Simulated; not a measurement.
# Dielectric response of Ga2O3 (0001) films, part 2 of 3

How well do thin corundum Ga2O3 (0001) films screen a perpendicular field?

Plane-wave DFT, PBE, built-in PAW (set soft_1); PAW set soft_1 (the session's first sound run).

So far. Step 8 (Response with the atoms relaxed, 15 atoms, units 3): The induced dipole is that of a conductor 7.39 Å thick. Step 9 (Relaxation, 20 atoms, units 4): The gap is 2.74 eV, with the valence edge 6.64 eV and the conduction edge 3.90 eV under the upper vacuum level.

### Step 10. Single point, 20 atoms, units 4, field 0.05 V/Å

input.yaml reads:

```yaml
crystal:
  lattice:
    - [4.9799999995, 0.0, 0.0]
    - [-2.4899999998, 4.3128065104, 0.0]
    - [0.0, 0.0, 26.3713666667]
  atoms:
    - { symbol: Ga, position: [0.6666666667, 0.3333333333, 0.3646977582] }
    - { symbol: O, position: [0.3011618533, -0.0165908259, 0.3684935631] }
    - { symbol: O, position: [0.0165908259, 0.3177526792, 0.3684935631] }
    - { symbol: O, position: [0.6822473208, 0.6988381467, 0.3684935631] }
    - { symbol: Ga, position: [0.3333333333, 0.6666666667, 0.4032841377] }
    - { symbol: Ga, position: [0.0, 0.0, 0.4176378316] }
    - { symbol: O, position: [0.0229586627, 0.6658916824, 0.4558186994] }
    - { symbol: O, position: [0.3341083176, 0.3570669803, 0.4558186994] }
    - { symbol: O, position: [0.6429330197, 0.9770413373, 0.4558186994] }
    - { symbol: Ga, position: [0.6666666667, 0.3333333333, 0.4905107805] }
    - { symbol: Ga, position: [0.3333333333, 0.6666666667, 0.5094892188] }
    - { symbol: O, position: [0.9770413381, 0.3341083186, 0.5441813014] }
    - { symbol: O, position: [0.6658916814, 0.6429330195, 0.5441813014] }
    - { symbol: O, position: [0.3570669805, 0.0229586619, 0.5441813014] }
    - { symbol: Ga, position: [0.0, 0.0, 0.5823621676] }
    - { symbol: Ga, position: [0.6666666667, 0.3333333333, 0.5967158618] }
    - { symbol: O, position: [0.6988381459, 0.0165908259, 0.631506437] }
    - { symbol: O, position: [-0.0165908259, 0.68224732, 0.631506437] }
    - { symbol: O, position: [0.31775268, 0.3011618541, 0.631506437] }
    - { symbol: Ga, position: [0.3333333333, 0.6666666667, 0.635302241] }
kpoints:
  mp_grid: { grid: [6, 6, 1] }
hamiltonian:
  xc: pbe
  pseudopotentials: { kind: paw, paw: { folder: soft_1 } }
scf:
  occupations: { method: fixed }
  convergence: { dr2_threshold: 1.0e-10 }
efield:
  axis: 3
  dipole_correction: true
  ramp_position: 0.97
  ramp_width: 0.06
  amplitude: 0.05
output:
  write_potential: true
  write_density: true
  volumetric_format: npy
```

Command:

```bash
$ dft run input.yaml --threads 4 --pin off --max-ram 8192MiB --backend cpu --events-out ev --progress --plain --runs-dir out
```

Elapsed: 29 s, on 4 threads of Intel Xeon Platinum 8259CL at 2.50GHz (Skylake/Cascade Lake), shared host; peak memory 1.6 GiB.

The dipole is 0.0435 e·Å, and the gap on the mesh 2.733 eV.

### Step 11. Single point, 20 atoms, units 4, field -0.05 V/Å

Changes to input.yaml since step 10:

```diff
@@ -39,3 +39,3 @@
   ramp_width: 0.06
-  amplitude: 0.05
+  amplitude: -0.05
 output:
```

The job ended after 28 s (4 threads; peak memory 1.6 GiB; 1.7 min of CPU time).

The dipole is -0.0435 e·Å, and the gap on the mesh 2.733 eV.

### Step 12. Response with the atoms held, 20 atoms, units 4

This step: plane-wave DFT, PBE, built-in PAW (set soft_1); response to a field along the normal, atoms held; PAW set soft_1.

Local field over the applied field, running mean. From the potentials at -0.05 and 0.05 V/Å; running mean over 2.238 Å, taken twice. Table of local field over applied field by z:

```tsv
z (Å)	local field over applied field
5.0	0.999
5.5	0.998
6.0	0.993
6.5	0.978
7.0	0.942
7.5	0.870
8.0	0.761
8.5	0.622
9.0	0.478
9.5	0.356
10.0	0.272
10.5	0.227
11.0	0.211
11.5	0.211
12.0	0.215
12.5	0.219
13.0	0.221
13.5	0.221
14.0	0.218
14.5	0.213
15.0	0.210
15.5	0.213
16.0	0.235
16.5	0.290
17.0	0.384
17.5	0.514
18.0	0.660
18.5	0.793
19.0	0.892
19.5	0.954
20.0	0.983
20.5	0.995
21.0	0.998
21.5	1.000
```

The induced dipole is that of a conductor 7.33 Å thick.

### Step 13. Relaxing the slab, 30 atoms, units 6

This step: plane-wave DFT, PBE, built-in PAW (set soft_1); PAW set soft_1.

System of this step: Ga2O3 (0001), 6 units. The cell holds 30 atoms: 12 Ga and 18 O. Cell: a = 4.980 Å, b = 4.980 Å, c = 30.848 Å, α = 90.0°, β = 90.0°, γ = 120.0°. It derives from Ga2O3 (corundum Ga2O3). Vacuum lies along c.

input.yaml reads:

```yaml
crystal:
  lattice:
    - [4.98, 0.0, 0.0]
    - [-2.49, 4.31280651, 0.0]
    - [0.0, 0.0, 30.8480333333]
  atoms:
    - { symbol: Ga, position: [0.66666667, 0.33333333, 0.2917527968] }
    - { symbol: O, position: [0.305, 0.0, 0.3185999972] }
    - { symbol: O, position: [0.0, 0.305, 0.3185999972] }
    - { symbol: O, position: [0.695, 0.695, 0.3185999972] }
    - { symbol: Ga, position: [0.33333333, 0.66666667, 0.3454471976] }
    - { symbol: Ga, position: [0.0, 0.0, 0.3643127979] }
    - { symbol: O, position: [0.02833333, 0.66666667, 0.3911599983] }
    - { symbol: O, position: [0.33333333, 0.36166667, 0.3911599983] }
[... 18 atom lines left out ...]
    - { symbol: O, position: [0.36166667, 0.33333333, 0.6814000028] }
    - { symbol: O, position: [0.66666667, 0.02833333, 0.6814000028] }
    - { symbol: O, position: [0.97166667, 0.63833333, 0.6814000028] }
    - { symbol: Ga, position: [0.0, 0.0, 0.7082472032] }
kpoints:
  mp_grid: { grid: [6, 6, 1] }
hamiltonian:
  xc: pbe
  pseudopotentials: { kind: paw, paw: { folder: soft_1 } }
scf:
  occupations: { method: fixed }
  convergence: { dr2_threshold: 1.0e-09 }
efield:
  axis: 3
  dipole_correction: true
  ramp_position: 0.97
  ramp_width: 0.06
relax:
  f_tol: 0.003
  max_steps: 100
output:
  eigenvalues: true
  dos: { projected: true, e_range: [-7, 7] }
  write_potential: true
  write_density: true
  volumetric_format: npy
checkpoint:
  write: rel6.run
  compress: false
  write_wavefunctions: false
```

It took 6.9 min on 4 threads; peak memory 2.5 GiB.

Step by step:

```tsv
step	energy less that of the first step (eV)	largest force component (eV/Å)
1	0.0000	4.6310
2	-1.9438	2.8599
3	-3.0081	0.9143
4	-3.2645	0.4541
5	-3.2824	0.1080
6	-3.2856	0.0481
7	-3.2858	0.0277
8	-3.2859	0.0046
9	-3.2859	0.0009
```

The run keeps the 3 symmetry operations that it works with, so distortions that break them were not tested.

The atoms that moved most (Å):

```tsv
atom	dx	dy	dz	length
Ga1	0.000	0.000	0.551	0.551
Ga30	0.000	0.000	-0.551	0.551
Ga25	0.000	0.000	0.291	0.291
Ga6	0.000	0.000	-0.291	0.291
O27	-0.026	0.073	0.167	0.184
O28	-0.050	-0.059	0.167	0.184
O3	0.050	0.059	-0.167	0.184
O2	0.026	-0.073	-0.167	0.184
```

Running mean over 2.238 Å of the planar mean; the ramp of the sawtooth is left out. Table of electron's electrostatic potential energy less the highest filled level by z:

z (Å), electron's electrostatic potential energy less the highest filled level (eV) and a bar from the least value:
```
      3.5       6.63 ##############################
      4.0       6.63 ##############################
      4.5       6.63 ##############################
      5.0       6.63 ##############################
      5.5       6.63 ##############################
      6.0       6.63 ##############################
      6.5       6.62 ##############################
      7.0       6.59 ##############################
      7.5       6.45 #############################
      8.0       5.85 ###########################
      8.5       4.02 ####################
      9.0       1.41 ##########
      9.5      -0.10 ####
     10.0      -0.65 ##
     10.5      -1.04 #
     11.0      -1.18 
     11.5      -0.85 #
     12.0      -0.71 ##
     12.5      -0.53 ###
     13.0      -0.31 ###
     13.5      -0.54 ###
     14.0      -0.73 ##
     14.5      -0.80 ##
     15.0      -0.65 ##
     15.5      -0.54 ###
     16.0      -0.73 ##
     16.5      -0.79 ##
     17.0      -0.70 ##
     17.5      -0.46 ###
     18.0      -0.32 ###
     18.5      -0.62 ##
     19.0      -0.72 ##
     19.5      -0.96 #
     20.0      -1.20 
     20.5      -0.92 #
     21.0      -0.52 ###
     21.5       0.20 #####
     22.0       2.19 #############
     22.5       4.71 #######################
     23.0       6.12 ############################
     23.5       6.52 ##############################
     24.0       6.61 ##############################
     24.5       6.62 ##############################
     25.0       6.63 ##############################
     25.5       6.63 ##############################
     26.0       6.63 ##############################
     26.5       6.63 ##############################
     27.0       6.63 ##############################
     27.5       6.63 ##############################
```

The relaxation took 9 steps and lowered the energy by 3.3 eV; the largest force on the free atoms ends at 9.0e-4 eV/Å.

The gap is 2.69 eV, with the valence edge 6.63 eV and the conduction edge 3.94 eV under the upper vacuum level.

### Step 14. Atoms held, 30 atoms, units 6, field 0.05 V/Å

input.yaml reads:

```yaml
crystal:
  lattice:
    - [4.9799999995, 0.0, 0.0]
    - [-2.4899999998, 4.3128065104, 0.0]
    - [0.0, 0.0, 30.8480333333]
  atoms:
    - { symbol: Ga, position: [0.6666666667, 0.3333333333, 0.3096214592] }
    - { symbol: O, position: [0.3017269483, -0.0169000979, 0.3131807422] }
    - { symbol: O, position: [0.0169000979, 0.3186270462, 0.3131807422] }
    - { symbol: O, position: [0.6813729538, 0.6982730517, 0.3131807422] }
    - { symbol: Ga, position: [0.3333333333, 0.6666666667, 0.343368774] }
    - { symbol: Ga, position: [0.0, 0.0, 0.3548642376] }
    - { symbol: O, position: [0.0243380469, 0.6679998176, 0.3879465564] }
    - { symbol: O, position: [0.3320001824, 0.3563382293, 0.3879465564] }
[... 18 atom lines left out ...]
    - { symbol: O, position: [0.3649397184, 0.3502334312, 0.686819258] }
    - { symbol: O, position: [0.6497665688, 0.0147062872, 0.686819258] }
    - { symbol: O, position: [0.9852937128, 0.6350602816, 0.686819258] }
    - { symbol: Ga, position: [0.0, 0.0, 0.6903785412] }
kpoints:
  mp_grid: { grid: [6, 6, 1] }
hamiltonian:
  xc: pbe
  pseudopotentials: { kind: paw, paw: { folder: soft_1 } }
scf:
  occupations: { method: fixed }
  convergence: { dr2_threshold: 1.0e-10 }
efield:
  axis: 3
  dipole_correction: true
  ramp_position: 0.97
  ramp_width: 0.06
  amplitude: 0.05
output:
  write_potential: true
  write_density: true
  volumetric_format: npy
```

Run time: 61 s. Hardware: 4 threads; peak memory 2.5 GiB.

The dipole is 0.0646 e·Å, and the gap on the mesh 2.642 eV.

### Step 15. Single point, 30 atoms, units 6, field -0.05 V/Å

Changes to input.yaml since step 14:

```diff
@@ -49,3 +49,3 @@
   ramp_width: 0.06
-  amplitude: 0.05
+  amplitude: -0.05
 output:
```

Run time: 61 s. Hardware: 4 threads; peak memory 2.5 GiB.

The dipole is -0.0646 e·Å, and the gap on the mesh 2.642 eV.

### Step 16. Response with the atoms held, 30 atoms, units 6

This step: plane-wave DFT, PBE, built-in PAW (set soft_1); response to a field along the normal, atoms held; PAW set soft_1.

Local field over the applied field, running mean. From the potentials at -0.05 and 0.05 V/Å; running mean over 2.238 Å, taken twice. The local field over applied field by z:

```tsv
z (Å)	local field over applied field
5	0.999
6	0.992
7	0.935
8	0.745
9	0.461
10	0.264
11	0.211
12	0.216
13	0.224
14	0.226
15	0.227
16	0.227
17	0.226
18	0.223
19	0.214
20	0.213
21	0.284
22	0.503
23	0.783
24	0.951
25	0.994
26	0.999
```

The induced dipole is that of a conductor 10.88 Å thick.

### Step 17. Field on, atoms free, 30 atoms, units 6, field 0.05 V/Å

This step: plane-wave DFT, PBE, built-in PAW (set soft_1); PAW set soft_1.

The same pair of relaxations in the field for this thickness.

Changes to input.yaml since step 15:

```diff
@@ -49,3 +49,6 @@
   ramp_width: 0.06
-  amplitude: -0.05
+  amplitude: 0.05
+relax:
+  f_tol: 0.0006
+  max_steps: 70
 output:
```

The job ended after 3.5 min (4 threads; peak memory 2.5 GiB).

The steps of the relaxation:

```tsv
step	energy less that of the first step (eV)	largest force component (eV/Å)
1	0.0000	0.0385
2	-0.0004	0.0224
3	-0.0004	0.0047
4	-0.0004	0.0011
5	-0.0004	0.0008
6	-0.0004	0.0031
7	-0.0004	0.0002
```

Relaxation step 6 was tried and not accepted.

Forces are held to the 3 operations that the run works with; a distortion that breaks them can't arise in this run.

Final coordinates:

```xyz
30
Lattice="4.9800 0.0000 0.0000 -2.4900 4.3128 0.0000 0.0000 0.0000 30.8480" Properties=species:S:1:pos:R:3
Ga    2.4900    1.4376    9.5563
O     1.5446   -0.0732    9.6600
O    -0.7089    1.3742    9.6600
O     1.6543    3.0118    9.6600
Ga    0.0000    2.8752   10.5924
Ga    0.0000    0.0000   10.9467
O    -1.5424    2.8805   11.9663
O     0.7666    1.5368   11.9663
O     0.7758    4.2083   11.9663
Ga    2.4900    1.4376   12.8634
Ga    0.0000    2.8752   13.4103
O     4.0021    1.4460   14.2787
O     1.7267    2.7430   14.2787
O     1.7412    0.1239   14.2787
Ga    0.0000    0.0000   15.1074
Ga    2.4900    1.4376   15.7426
O     3.4681   -0.0087   16.5678
O    -1.7265    3.0078   16.5678
O     0.7484    1.3137   16.5678
Ga    0.0000    2.8752   17.4388
Ga    0.0000    0.0000   17.9870
O     1.5419    2.8689   18.8796
O    -0.7655    4.2136   18.8796
O    -0.7764    1.5431   18.8796
Ga    2.4900    1.4376   19.9015
Ga    0.0000    2.8752   20.2559
O     0.9452    1.5102   21.1863
O     3.1996    0.0634   21.1863
O     3.3253    2.7392   21.1863
Ga    0.0000    0.0000   21.3023
```

The relaxation took 7 steps and lowered the energy by 4.4e-4 eV; the largest force on the free atoms ends at 1.6e-4 eV/Å.

The dipole is 0.0819 e·Å, and the gap on the mesh 2.685 eV.

### Step 18. Relaxing in the field, 30 atoms, units 6, field -0.05 V/Å

Changes to input.yaml since step 17:

```diff
@@ -49,3 +49,3 @@
   ramp_width: 0.06
-  amplitude: 0.05
+  amplitude: -0.05
 relax:
```

Wall time 3.5 min (4 threads); peak memory 2.5 GiB.

The steps of the relaxation:

```tsv
step	energy less that of the first step (eV)	largest force component (eV/Å)
1	0.0000	0.0385
2	-0.0004	0.0224
3	-0.0004	0.0047
4	-0.0004	0.0011
5	-0.0004	0.0008
6	-0.0004	0.0031
7	-0.0004	0.0002
```

Relaxation step 6 was tried and not accepted.

Forces are held to the 3 operations that the run works with; a distortion that breaks them can't arise in this run.

The relaxed structure:

```xyz
30
Lattice="4.9800 0.0000 0.0000 -2.4900 4.3128 0.0000 0.0000 0.0000 30.8480" Properties=species:S:1:pos:R:3
Ga    2.4900    1.4376    9.5457
O     1.5448   -0.0726    9.6618
O    -0.7096    1.3742    9.6618
O     1.6547    3.0112    9.6618
Ga    0.0000    2.8752   10.5921
Ga    0.0000    0.0000   10.9465
O    -1.5419    2.8815   11.9684
O     0.7655    1.5368   11.9684
O     0.7764    4.2074   11.9684
Ga    2.4900    1.4376   12.8610
Ga    0.0000    2.8752   13.4093
O     4.0019    1.4463   14.2802
O     1.7265    2.7426   14.2802
O     1.7416    0.1239   14.2802
Ga    0.0000    0.0000   15.1055
Ga    2.4900    1.4376   15.7407
O     3.4679   -0.0084   16.5694
O    -1.7267    3.0075   16.5694
O     0.7488    1.3137   16.5694
Ga    0.0000    2.8752   17.4377
Ga    0.0000    0.0000   17.9846
O     1.5424    2.8699   18.8818
O    -0.7666    4.2136   18.8818
O    -0.7758    1.5421   18.8818
Ga    2.4900    1.4376   19.9013
Ga    0.0000    2.8752   20.2556
O     0.9454    1.5108   21.1881
O     3.1989    0.0634   21.1881
O     3.3257    2.7386   21.1881
Ga    0.0000    0.0000   21.2918
```

The relaxation took 7 steps and lowered the energy by 4.4e-4 eV; the largest force on the free atoms ends at 1.7e-4 eV/Å.

The dipole is -0.0819 e·Å, and the gap on the mesh 2.685 eV.

[end of part 2 of 3]

[Logs are printed without paths, hosts, clocks, repeated set-up lines and the standing remarks that a program may print on its own settings, such as how far it seeks lower states.]

[Hosts, paths, dates, database ids (printed as entryN), source tags and the programs' standing remarks are cut or masked in the printed files.]

[Maps of the electrostatic potential energy from the program leave out the sawtooth potential of an applied field or a dipole correction, so their vacuum need not be flat; planar profiles and work functions include it.]
